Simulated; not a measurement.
PO₂: the change of energy above lowest point and pressure with volume per atom

All results are calculated (development build). Equation of state of a cubic crystal from periodic Kohn-Sham density functional theory without spin; pressure of the converged LAPW basis.

Cell of the first row (space group Fm-3m, No. 225):
```
PO2
1.0
      0.0000     2.3216     2.3216
      2.3216     0.0000     2.3216
      2.3216     2.3216     0.0000
P O
1 2
Direct
  0.00000 0.00000 0.00000
  0.25000 0.25000 0.25000
  0.75000 0.75000 0.75000
```

Settings of every row: formula PO2; structure type fluorite; functional r2SCAN; spin treatment none; k mesh 12x12x12; occupation method fermi-dirac; occupation width 0.1 eV; datasets all-electron LAPW; dirac inner shells no; nucleus point.

Limits: a cubic model structure, not a phase known at ambient conditions; modest k-mesh, values are not fully converged in k.

```csv
row,volume per atom (Å³),energy above lowest point (meV/atom),pressure (GPa)
1,8.341,18.24,12.674
2,8.614,?,?
3,8.886,0,-1.24
4,9.158,6.92,-6.79
5,9.43,22.61,-11.563
```

Question: what energy above lowest point and pressure should row 2 give?

Worked fit of energy above lowest point. Take u = (V_r/V)^(2/3) − 1 with V_r = 9.022 Å³ an atom, which is twice the finite (Eulerian) strain; such expansions in the strain, on which the Birch-Murnaghan equation of state is built, carry the rest volume and the bulk modulus. The shown rows have u = 0.05371, 0.01018, -0.00992, -0.02906. Least squares give energy above lowest point = 2.293 − 349.23 × u + 12030.9 × u² meV/atom; a straight line predicts inner rows, each left out in turn, worse (root mean square 13 against 0.044 meV/atom). The rows lie off it by 0.00, 0.02, -0.02, 0.01. Its lowest point lies at u = 0.0145, or V = 8.829 Å³ an atom, and the curvature there gives the bulk modulus at fixed shape and fractions, B = (4/9)(1 + u)² E″(u)/V = 200 GPa. The withheld row has u = 0.03133, so the fit gives 2.293 − 349.23 × (0.03133) + 12030.9 × (0.03133)² = 3.16 meV/atom.

The calculation gave 3.23 meV/atom. The fit lies 0.07 meV/atom (2.2 % of the value, 0.31 % of the column's range) below it; its largest miss of a shown row is 0.02 meV/atom.

Worked fit of pressure. Take u = (V_r/V)^(2/3) − 1 with V_r = 9.022 Å³ an atom, which is twice the finite (Eulerian) strain; such expansions in the strain, on which the Birch-Murnaghan equation of state is built, carry the rest volume and the bulk modulus. The shown rows have u = 0.05371, 0.01018, -0.00992, -0.02906. Least squares give pressure = −4.12 + 275.978 × u + 683.3 × u² GPa; a straight line predicts inner rows, each left out in turn, worse (root mean square 0.71 against 0.00086 GPa). All shown rows lie on it to the printed digit. The pressure vanishes at u = 0.0144, or V = 8.83 Å³ an atom, and there the bulk modulus at fixed shape and fractions is B = −V dP/dV = (2/3)(1 + u) dP/du = 200 GPa. The withheld row has u = 0.03133, so the fit gives −4.12 + 275.978 × (0.03133) + 683.3 × (0.03133)² = 5.197 GPa.

The calculation gave 5.203 GPa. The fit lies 0.006 GPa (0.025 % of the column's range) below it; its largest miss of a shown row is 0.000 GPa.
